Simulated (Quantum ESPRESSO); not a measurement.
**Be4CN4: band structure with PBE**

Be4CN4:

```xyz
9
Lattice="3.7003 -3.6999 0.0000 3.7003 3.6999 0.0000 -0.2030 0.0000 3.0458" Properties=species:S:1:pos:R:3 pbc="T T T"
Be    4.7397    0.0000    0.2206
Be    3.4092   -1.7902    1.7182
Be    2.4690    0.0000    0.1012
Be    3.4092    1.7902    1.7182
C     6.8102    0.0000    2.9809
N     0.5314    0.0000    2.4496
N     3.5129    0.0000    1.6785
N     2.7197    2.6206    0.1686
N     2.7197   -2.6206    0.1686
```

The cell was built by a generator and needn't be a form met in nature.

```
Program             : Quantum ESPRESSO 7.5
Task                : band structure
Functional          : PBE
Potentials or basis : PseudoDojo 0.4.1 SR PBEsol standard
Cutoff              : 1197 eV
Density cutoff      : 4789 eV
k mesh              : 5 × 5 × 9
Occupations         : fermi-dirac, width 0.136 eV
Spin                : no spin polarisation
Mixing beta         : 0.5
Most SCF iterations : 120
SCF threshold       : 1.8e-09 Ry
```

```
Pressure                : -5.8 GPa
Largest force           : 9.952 eV/Å
Band gap on the k mesh  : 2.12 eV, direct
Band gap along the path : 2.12 eV, direct
```

Forces in eV/Å, atoms in the order of the input:
```
Be   2.234  0.000  0.128
Be  -1.101 -1.809  0.111
Be  -2.108  0.000 -1.125
Be  -1.101  1.809  0.111
C    1.913  0.000  0.575
N    9.485  0.000 -3.014
N   -0.052  0.000 -0.277
N   -4.635 -8.340  1.745
N   -4.635  8.340  1.745
```

Stress tensor (GPa, compression positive):
```
 -1.48   0.00 -15.88
  0.00   3.34   0.00
-15.88   0.00 -19.12
```

Levels at the corners of the path, in eV from the valence-band top:
```tsv
point	band 16	band 17	band 18	band 19	band 20	band 21	band 22	band 23	band 24	band 25
Γ	-2.57	-2.21	-1.60	-1.33	0.00	2.12	3.06	4.13	4.83	6.27
Y	-3.71	-3.27	-2.55	-1.79	-0.33	2.78	3.59	4.16	5.33	5.79
F	-3.71	-3.27	-2.55	-1.79	-0.33	2.78	3.59	4.15	5.33	5.79
L	-3.72	-3.28	-2.53	-1.76	-0.33	2.76	3.62	4.11	5.30	6.07
I	-3.71	-3.26	-2.52	-1.76	-0.33	2.72	3.63	4.12	5.25	6.06
I1	-3.71	-3.26	-2.52	-1.76	-0.33	2.72	3.63	4.12	5.25	6.06
Z	-3.56	-3.42	-3.02	-1.95	-0.94	2.68	3.75	4.55	4.65	5.58
H	-3.71	-3.27	-2.55	-1.79	-0.33	2.78	3.59	4.16	5.33	5.78
F1	-3.71	-3.27	-2.55	-1.79	-0.33	2.78	3.59	4.15	5.33	5.79
H1	-3.71	-3.27	-2.55	-1.79	-0.33	2.78	3.59	4.16	5.33	5.78
Y1	-3.71	-3.27	-2.55	-1.79	-0.33	2.78	3.59	4.16	5.33	5.79
X	-2.82	-2.51	-1.59	-1.58	-0.55	2.54	3.19	3.80	5.11	5.54
Γ	-2.57	-2.21	-1.60	-1.33	0.00	2.12	3.06	4.13	4.83	6.27
N	-3.52	-2.98	-2.39	-2.21	-0.54	2.42	3.81	4.40	4.93	5.23
M	-3.52	-2.67	-1.65	-1.34	-0.57	2.90	2.98	4.60	4.76	5.32
Γ	-2.57	-2.21	-1.60	-1.33	0.00	2.12	3.06	4.13	4.83	6.27
```

Wall time 2.6 min on 1 thread of AMD EPYC 9R45 96-Core Processor (Zen 5), with other jobs on the host, peak memory 0.32 GiB.

Caveat: the potentials were made for another functional, which shifts forces and pressure. Expect the measured gap to be larger: semilocal functionals such as PBE lack the derivative discontinuity.
